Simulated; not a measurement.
## GdSi (FeB-type structure)

Method: PBE, scalar-relativistic; collinear spin; PAW, 420 eV, 4×8×6 k-mesh, Gaussian smearing of 0.05 eV; PAW files: the program's generated set soft_2.

```yaml
crystal:
  lattice:
    - [7.98788, 0.00000, 0.00000]
    - [0.00000, 3.87902, 0.00000]
    - [0.00000, 0.00000, 5.76152]
  atoms:
    - { symbol: Gd, position: [0.82068, 0.25000, 0.11480] }
    - { symbol: Gd, position: [0.32068, 0.25000, 0.38520] }
    - { symbol: Gd, position: [0.17932, 0.75000, 0.88520] }
    - { symbol: Gd, position: [0.67932, 0.75000, 0.61480] }
    - { symbol: Si, position: [0.96415, 0.25000, 0.62544] }
    - { symbol: Si, position: [0.46415, 0.25000, 0.87456] }
    - { symbol: Si, position: [0.03585, 0.75000, 0.37456] }
    - { symbol: Si, position: [0.53585, 0.75000, 0.12544] }
```

The start was a prototype's sites filled with these elements; the Crystallography Open Database holds the compound in this structure.

Magnetic state: ferromagnetic, site spin moments Gd 7.05 μB.

The run above is the reference. The same cell was run again with other input settings; several of them aren't fit for production, so the rows show the settings' effect and aren't properties of the material.

| keys changed | outcome | ΔE (meV/atom) | P (GPa) | gap on the mesh (eV) | cell moment (μB) | largest force component (eV/Å) | SCF iterations | rough core-seconds | new warnings |
| --- | --- | --- | --- | --- | --- | --- | --- | --- | --- |
| none (reference) | converged | 0.0 | 0.0 | metal | 29.08 | 0.000 | – | – | – |
| scf.occupations.method: "gaussian" → "fermi_dirac"; scf.occupations.width: 0.05 → 0.01 | converged | 0.0 | 0.0 | metal | 29.10 | 0.003 | 10 | 150 | – |
| scf.mixing.algorithm: "anderson"; scf.mixing.beta: 0.9; scf.mixing.ndim: 8; hamiltonian.xc: "pbe" → "r2scan" | converged | – | -0.3 | metal | 30.22 | 0.216 | 12 | 280 | cutoff below recommended |
| scf.initial_density.chi_scale: 0.1; scf.occupations.width: 0.05 → null; scf.occupations.method: "gaussian" → "tetrahedron_uncorrected" | converged | 7.8 | 0.1 | metal | 29.18 | 0.014 | 19 | 250 | band table not solved further |
| scf.occupations.method: "gaussian" → "methfessel_paxton"; scf.occupations.width: 0.05 → 0.01 | converged | 0.0 | 0.0 | metal | 29.12 | 0.007 | 12 | 170 | – |
| scf.occupations.method: "gaussian" → "fermi_dirac"; scf.occupations.width: 0.05 → 0.001 | converged | 0.0 | 0.0 | metal | 29.10 | 0.007 | 14 | 210 | – |
| scf.mixing.algorithm: "broyden"; scf.mixing.beta: 0.9; scf.mixing.ndim: 8 | converged | 0.0 | 0.0 | metal | 29.08 | 0.000 | 12 | 180 | – |
| scf.mixing.preconditioner: "kerker" | converged | 0.0 | 0.0 | metal | 29.08 | 0.000 | 10 | 150 | – |

ΔE is the energy with the smearing extrapolated to zero. It is left out where the change alters the Hamiltonian or the spin treatment. The varied runs start from atomic densities (corrected by the program's trained start where that serves), with the default search for lower states unless a row changes it, while the reference went on from a saved state, so a magnet may end in another state whatever the setting.

Q: What happens with these changes: accuracy: "high"; scf.occupations.method: "gaussian" → "fermi_dirac"; kpoints.mp_grid.grid: [4, 8, 6] → [2, 4, 3]?

A: outcome converged, ΔE (meV/atom) 0.1, P (GPa) 0.0, gap on the mesh (eV) metal, cell moment (μB) 28.47, largest force component (eV/Å) 0.049, SCF iterations 14, rough core-seconds 50.

Q: What happens with these changes: scf.occupations.width: 0.05 → 0.1?

A: outcome converged, ΔE (meV/atom) 0.0, P (GPa) 0.0, gap on the mesh (eV) metal, cell moment (μB) 29.08, largest force component (eV/Å) 0.008, SCF iterations 10, rough core-seconds 150.

Of the reference: Without a U the 4f levels of Gd lie too near the Fermi level, so their share of the states there, and what hangs on it, is overstated. These numbers lack spin–orbit coupling. The run wasn't fully tested for a lower electronic state. Site moments are of spin, integrated over atomic spheres.

Hardware used for the timed runs behind this: 4 threads of Arm Neoverse V1. The hosts were shared, and the program was a development build.
